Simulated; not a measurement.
Theory: DFT PBE, scalar-relativistic, plane waves, PAW. Settings: cutoff 420 eV, Γ-centred meshes spaced at most about 0.3 Å⁻¹, and about 0.25 Å⁻¹ or finer for metals (2π included), Gaussian smearing. No spin polarisation in the final relaxations.

Temperature and zero-point effects are left out.

Compare these two cells of LiNbO, each relaxed at this level.

A.

```cif
data_structure
_symmetry_space_group_name_H-M 'P6_3/mmc'
_symmetry_Int_Tables_number 194
_cell_length_a 3.4208
_cell_length_b 3.4208
_cell_length_c 10.4542
_cell_angle_alpha 90.000
_cell_angle_beta 90.000
_cell_angle_gamma 120.000
_cell_volume 105.94
loop_
_atom_site_label
_atom_site_type_symbol
_atom_site_symmetry_multiplicity
_atom_site_Wyckoff_symbol
_atom_site_fract_x
_atom_site_fract_y
_atom_site_fract_z
_atom_site_occupancy
Li1 Li 2 a 0.00000 0.00000 0.50000 1
Nb1 Nb 2 d 0.33333 0.66667 0.75000 1
O1 O 2 c 0.66667 0.33333 0.75000 1
```

B.

```cif
data_structure
_symmetry_space_group_name_H-M 'P-6m2'
_symmetry_Int_Tables_number 187
_cell_length_a 3.4260
_cell_length_b 3.4260
_cell_length_c 5.1012
_cell_angle_alpha 90.000
_cell_angle_beta 90.000
_cell_angle_gamma 120.000
_cell_volume 51.85
loop_
_atom_site_label
_atom_site_type_symbol
_atom_site_symmetry_multiplicity
_atom_site_Wyckoff_symbol
_atom_site_fract_x
_atom_site_fract_y
_atom_site_fract_z
_atom_site_occupancy
Li1 Li 1 e 0.66667 0.33333 0.00000 1
Nb1 Nb 1 b 0.00000 0.00000 0.50000 1
O1 O 1 d 0.33333 0.66667 0.50000 1
```

**Question.** Which is lower in energy, and by how much?

**Answer.** B is lower, by 13 meV/atom. A has space group P6_3/mmc (No. 194), 17.7 Å³/atom and no gap on its mesh; B has space group P-6m2 (No. 187), 17.3 Å³/atom and no gap. Counting O atoms around Li and Nb (those within 1.25 times the shortest such distance or 1.15 times the sum of covalent radii; the shortest distance is added where it is long for a bond), A has Li 6 from 3.3 Å, Nb 3 and B has Li 6 from 3.2 Å, Nb 3. Both come from invented guesses. A third cell relaxed alike, in P4/mmm, lies 0.58 eV/atom below the lower of the two.

The k mesh leaves some 4 meV/atom of noise in the energy of each metallic cell. A magnetic state wasn't ruled out in cells without spin, among them P6_3/mmc, P-6m2. Cells relaxed within their symmetry can be saddle points.

Cost: 3 of the runs behind this (PBE cell relaxation; inputs of 3 to 6 atoms) took 72 s to 2.8 min of wall time each, on one thread of Intel Xeon Platinum 8259CL (Skylake/Cascade Lake). Launch command: `dft run input.yaml --threads 1 --pin off --max-ram 2560MiB --backend cpu --events-out ev --progress --plain --runs-dir out`. The hosts were shared with other jobs. The program was a development build.
